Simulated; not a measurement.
Computed with DFT PBE, scalar-relativistic, plane waves, PAW. All cells share a 420 eV cutoff and Γ-centred k meshes spaced at most about 0.3 Å⁻¹ (2π included). No spin polarisation.

Each guess is relaxed in cell and atoms at zero pressure, on a coarse mesh first where it starts far from rest and then on a converged one. The steps can't lower the symmetry of the start, but it can rise. Energies are static (0 K, no zero-point motion).

Two unrelaxed guesses for Mg₂ZnO₃:

A.

```
Mg Zn O
1.0
     3.29435    0.00000    0.00000
    -1.64718    2.85299    0.00000
     0.00000    0.00000    8.06949
Mg Zn O
2 1 3
Direct
  0.00000 0.00000 0.00000
  0.66667 0.33333 0.33333
  0.33333 0.66667 0.66667
  0.66667 0.33333 0.08333
  0.33333 0.66667 0.41667
  0.00000 0.00000 0.75000
```

B.

```
Mg Zn O
1.0
    -1.64718    2.32946    4.94153
     1.64718   -2.32946    4.94153
     1.64718    2.32946   -4.94153
Mg Zn O
2 1 3
Direct
  0.16667 0.16667 0.00000
  0.83333 0.83333 0.00000
  0.50000 0.50000 0.00000
  0.00000 0.50000 0.50000
  0.66667 0.16667 0.50000
  0.33333 0.83333 0.50000
```

Question: Which guess leads to the lower structure, and by how much?

Answer: B ends lower, by 17 meV/atom. A: P3m1 at 12.6 Å³/atom → P3m1 at 12.3 Å³/atom; B: Immm at 12.6 Å³/atom → Immm at 9.8 Å³/atom. Counting O atoms around Mg and Zn (those within 1.25 times the shortest such distance or 1.15 times the sum of covalent radii), the end of A has Mg 4, Zn 4 and the end of B has Mg 6, Zn 6. End of A. Conventional cell: a = 3.266 Å, c = 7.962 Å. Around Mg on its first site lie 4 O at 1.99–2.00 Å; Zn is surrounded by 4 O at 2.00–2.01 Å; O on its first site is surrounded by 4 Mg at 2.00 Å; 3 more sites not described. End of B. Conventional cell: a = 3.030 Å, b = 4.277 Å, c = 9.074 Å. Mg is surrounded by 6 O at 2.12–2.14 Å; Zn is surrounded by 6 O at 2.14–2.17 Å; O on a site of symmetry mm2 has 4 Mg at 2.12–2.14 Å and 2 Zn at 2.17 Å; 1 more site not described.

Cells without such a test can be saddle points. Shaken at random and relaxed again, the end of B came back. Neither end is the lowest form computed: that has Mg and Zn ordered on wurtzite sites, space group Cmc2_1 (No. 36) and lies 6 meV/atom below the better end. Some structure types and database cells were kept out of the candidates from the start, so a known form may be missing.
